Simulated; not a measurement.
Computed with DFT PBE, scalar-relativistic, plane waves, PAW. All cells share a 420 eV cutoff and Γ-centred k meshes spaced about 0.3 Å⁻¹ or finer (0.25 for metals, 2π included). No spin polarisation.

Temperature and zero-point effects are left out.

Compare these two cells of BaZr2O3, each relaxed at this level.

A.

```xyz
6
Lattice="3.3859 0.0000 0.0000 -1.6929 2.9323 0.0000 0.0000 0.0000 8.7048" Properties=species:S:1:pos:R:3 pbc="T T T"
Ba    0.0000    0.0000    0.0000
Zr    0.0000    1.9548    3.1317
Zr    1.6929    0.9774    5.5731
O     0.0000    0.0000    4.3524
O     1.6929    0.9774    1.9739
O     0.0000    1.9548    6.7309
```

B.

```xyz
6
Lattice="2.1658 -6.4627 0.0000 2.1658 6.4627 0.0000 0.0000 0.0000 3.7088" Properties=species:S:1:pos:R:3 pbc="T T T"
Ba    0.0000    0.0000    1.8544
Zr    2.1658   -2.1286    0.0000
Zr    2.1658    2.1286    0.0000
O     2.1658    4.3044    0.0000
O     2.1658   -4.3044    0.0000
O     2.1658    0.0000    0.0000
```

**Question.** Which is lower in energy, and by how much?

**Answer.** B is lower, by 102 meV/atom. A has Ba and Zr ordered on rock salt sites, space group P-3m1 (No. 164), 14.4 Å³/atom and no gap on its mesh; B has space group Cmmm (No. 65), 17.3 Å³/atom and no gap. Counting O atoms around Ba and Zr (those within 1.25 times the shortest such distance or 1.15 times the sum of covalent radii), A has Ba 6, Zr 6 and B has Ba 8, Zr 4. The lower one is the more open, so pressure narrows the difference. In A, Ba is surrounded by 6 O at 2.78 Å, 6 Ba at 3.39 Å and 6 Zr at 3.69 Å; Zr is surrounded by 6 O at 2.27–2.30 Å, 3 Zr at 3.13 Å, 6 Zr at 3.39 Å, 1 O at 3.60 Å and 3 Ba at 3.69 Å; O on a site of symmetry -3m is surrounded by 6 Zr at 2.30 Å; 1 more site not described. In B, Ba has 8 O at 2.85 Å and 8 Zr at 3.56 Å; Zr is surrounded by 4 O at 2.13–2.18 Å, 2 Zr at 3.09 Å and 4 Ba at 3.56 Å; around O on a site of symmetry m2m lie 3 Zr at 2.17–2.18 Å and 2 Ba at 2.85 Å; 1 more site not described. Both come from trial cells of a structure search, whose lowest cell (Cmcm, 17.9 Å³/atom) lies 25 meV/atom below the lower of the two.

Trial moments fell under 0.15 μB along the way in P-3m1 and Cmmm; another start might hold them. With atoms moved at random, B (by 25 meV/atom) fell into a lower structure. A had no clear such test and can be a saddle point. Some candidate types were left out of the draw beforehand, so a known form may be missing.

Wall times, where recorded: PBE single point (2 runs, 6 atoms), 11 to 20 s each on one thread; PBE cell relaxation (3 runs, 6 to 12 atoms), 68 s to 3 min each on 1 to 4 threads; PBE phonon run, 23 min on 3 threads. They ran on Arm Neoverse V2. Launch command of the longest: `dft run input.yaml --threads 3 --pin off --max-ram 7680MiB --backend cpu --events-out ev --progress --plain --runs-dir out`. Each time covers all that its run computed. The hosts were shared, so the times are rough. The program was a development build.
